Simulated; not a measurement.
Method: DFT PBE, scalar-relativistic, plane waves, PAW. Settings: cutoff 420 eV, Γ-centred meshes spaced at most about 0.3 Å⁻¹, and about 0.25 Å⁻¹ or finer for metals (2π included), Gaussian smearing. No spin polarisation.

Temperature and zero-point effects are left out.

**Question.** Order these relaxed structures of Nb₂Si₂O by energy, lowest first, with the energy over the lowest of them.
A.

```
CELL_PARAMETERS angstrom
4.62942 0.00000 0.00000
0.00000 4.62942 0.00000
0.00000 0.00000 4.49891
ATOMIC_POSITIONS crystal
Nb 0.00000 0.50000 0.50000
Nb 0.50000 0.00000 0.50000
Si 0.00000 0.00000 0.00000
Si 0.00000 0.00000 0.50000
O 0.50000 0.50000 0.50000
```

B.

```
CELL_PARAMETERS angstrom
-1.64453 1.64453 6.77871
1.64453 -1.64453 6.77871
1.64453 1.64453 -6.77871
ATOMIC_POSITIONS crystal
Nb 0.39795 0.39795 0.00000
Nb 0.60205 0.60205 0.00000
Si 0.75000 0.25000 0.50000
Si 0.25000 0.75000 0.50000
O 0.00000 0.00000 0.00000
```

C.

```
CELL_PARAMETERS angstrom
4.36323 0.00000 0.00000
-2.18161 3.77866 0.00000
0.00000 0.00000 5.27316
ATOMIC_POSITIONS crystal
Nb 0.33333 0.66667 0.00000
Nb 0.66667 0.33333 0.00000
Si 0.33333 0.66667 0.50000
Si 0.66667 0.33333 0.50000
O 0.00000 0.00000 0.00000
```

**Answer.** B (0 meV/atom), A (455 meV/atom), C (587 meV/atom). Forms: B I4/mmm; A P4/mmm; C P6/mmm. Counting Nb or Si atoms around O (for each partner element, those within 1.25 times its shortest distance or 1.15 times the sum of covalent radii, where it is the nearest in units of that sum or under 1.3): B has O 8; A has O 4; C has O 6. B holds Si–Si nets (shortest 2.33 Å); A holds Si–Si chains (shortest 2.25 Å); C holds Si–Si nets (shortest 2.52 Å). All come from invented guesses. The lowest form computed isn't among them: it has space group C2/m (No. 12), 14.3 Å³/atom and lies 0.33 eV/atom below the best shown.

A magnetic state wasn't ruled out in cells without spin, among them I4/mmm, P4/mmm, P6/mmm. Cells relaxed within their symmetry can be saddle points. Some types were kept out of the candidates beforehand, so the set may lack a known form.
